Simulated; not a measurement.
CdCl2: computed DOS

```yaml
crystal:
  lattice:
    - [0.00000, 3.29362, 3.29362]
    - [3.29362, 0.00000, 3.29362]
    - [3.29362, 3.29362, 0.00000]
  atoms:
    - { symbol: Cd, position: [0.00000, 0.00000, 0.00000] }
    - { symbol: Cl, position: [0.25000, 0.25000, 0.25000] }
    - { symbol: Cl, position: [0.75000, 0.75000, 0.75000] }
```

The structure comes from a relaxation in the same program, started in the fluorite type, and has space group Fm-3m. Whether it is a known phase or the ground state wasn't checked.

Method: DFT, PBE, all-electron LAPW, scalar-relativistic.

Settings: a Γ-centred 11×11×11 k mesh, Fermi–Dirac smearing of 0.03 eV, basis error target 1 meV/atom, no spin polarisation.

States per eV and cell, averaged over 0.4 eV, from -7.4 to 5.6 eV, with energies (bin centres) from the valence-band top; empty bins are left out. The partial columns, the largest 4 alone, are projections on Löwdin-orthogonalised atomic shells (those that the program's projection atoms carry: the occupied ones and, for some elements, an empty d or f shell; other empty shells have no column), summed over atoms of an element. Weights on diffuse s and p shells depend on that basis and aren't pure angular character.

```json
{"E (eV)": "-7.3", "total": "1.27", "Cl 3p": "0.08", "Cd 4d": "1.19", "Cd 5s": "0.00", "Cl 3s": "0.00"}
{"E (eV)": "-6.9", "total": "23.68", "Cl 3p": "0.48", "Cd 4d": "23.08", "Cd 5s": "0.01", "Cl 3s": "0.10"}
{"E (eV)": "-6.5", "total": "0.05", "Cl 3p": "0.00", "Cd 4d": "0.05", "Cd 5s": "0.00", "Cl 3s": "0.00"}
{"E (eV)": "-4.5", "total": "0.02", "Cl 3p": "0.02", "Cd 4d": "0.00", "Cd 5s": "0.01", "Cl 3s": "0.00"}
{"E (eV)": "-4.1", "total": "1.71", "Cl 3p": "1.18", "Cd 4d": "0.03", "Cd 5s": "0.47", "Cl 3s": "0.01"}
{"E (eV)": "-3.7", "total": "1.29", "Cl 3p": "0.91", "Cd 4d": "0.01", "Cd 5s": "0.33", "Cl 3s": "0.03"}
{"E (eV)": "-3.3", "total": "1.72", "Cl 3p": "1.40", "Cd 4d": "0.02", "Cd 5s": "0.23", "Cl 3s": "0.03"}
{"E (eV)": "-2.9", "total": "2.96", "Cl 3p": "2.73", "Cd 4d": "0.05", "Cd 5s": "0.10", "Cl 3s": "0.03"}
{"E (eV)": "-2.5", "total": "3.08", "Cl 3p": "2.88", "Cd 4d": "0.07", "Cd 5s": "0.05", "Cl 3s": "0.03"}
{"E (eV)": "-2.1", "total": "3.78", "Cl 3p": "3.55", "Cd 4d": "0.08", "Cd 5s": "0.05", "Cl 3s": "0.03"}
{"E (eV)": "-1.7", "total": "2.36", "Cl 3p": "2.20", "Cd 4d": "0.05", "Cd 5s": "0.04", "Cl 3s": "0.02"}
{"E (eV)": "-1.3", "total": "2.44", "Cl 3p": "2.30", "Cd 4d": "0.06", "Cd 5s": "0.03", "Cl 3s": "0.02"}
{"E (eV)": "-0.9", "total": "3.43", "Cl 3p": "3.29", "Cd 4d": "0.07", "Cd 5s": "0.02", "Cl 3s": "0.01"}
{"E (eV)": "-0.5", "total": "4.39", "Cl 3p": "4.28", "Cd 4d": "0.07", "Cd 5s": "0.01", "Cl 3s": "0.00"}
{"E (eV)": "-0.1", "total": "2.82", "Cl 3p": "2.77", "Cd 4d": "0.04", "Cd 5s": "0.00", "Cl 3s": "0.00"}
{"E (eV)": "1.9", "total": "0.05", "Cl 3p": "0.01", "Cd 4d": "0.00", "Cd 5s": "0.04", "Cl 3s": "0.01"}
{"E (eV)": "2.3", "total": "0.13", "Cl 3p": "0.03", "Cd 4d": "0.00", "Cd 5s": "0.08", "Cl 3s": "0.01"}
{"E (eV)": "2.7", "total": "0.28", "Cl 3p": "0.07", "Cd 4d": "0.00", "Cd 5s": "0.18", "Cl 3s": "0.02"}
{"E (eV)": "3.1", "total": "1.20", "Cl 3p": "0.33", "Cd 4d": "0.00", "Cd 5s": "0.73", "Cl 3s": "0.04"}
{"E (eV)": "3.5", "total": "2.88", "Cl 3p": "0.86", "Cd 4d": "0.00", "Cd 5s": "1.81", "Cl 3s": "0.04"}
{"E (eV)": "3.9", "total": "0.46", "Cl 3p": "0.15", "Cd 4d": "0.00", "Cd 5s": "0.29", "Cl 3s": "0.01"}
{"E (eV)": "5.5", "total": "0.05", "Cl 3p": "0.00", "Cd 4d": "0.00", "Cd 5s": "0.00", "Cl 3s": "0.00"}
```

Task: Which of the resolved shells contributes most in the top eV of the valence band?

Result: Cl 3p, with 98 % of all states there; Cd 4d follows with 2 %.

Task: Where is the centre of the filled Cd 4d states between -13 eV and the top of the filled states?

Result: -6.84 eV from the valence-band top.

The run behind this (3 atoms in its input) took 31 s (wall time) on one thread (processor not recorded). The program was a development build.
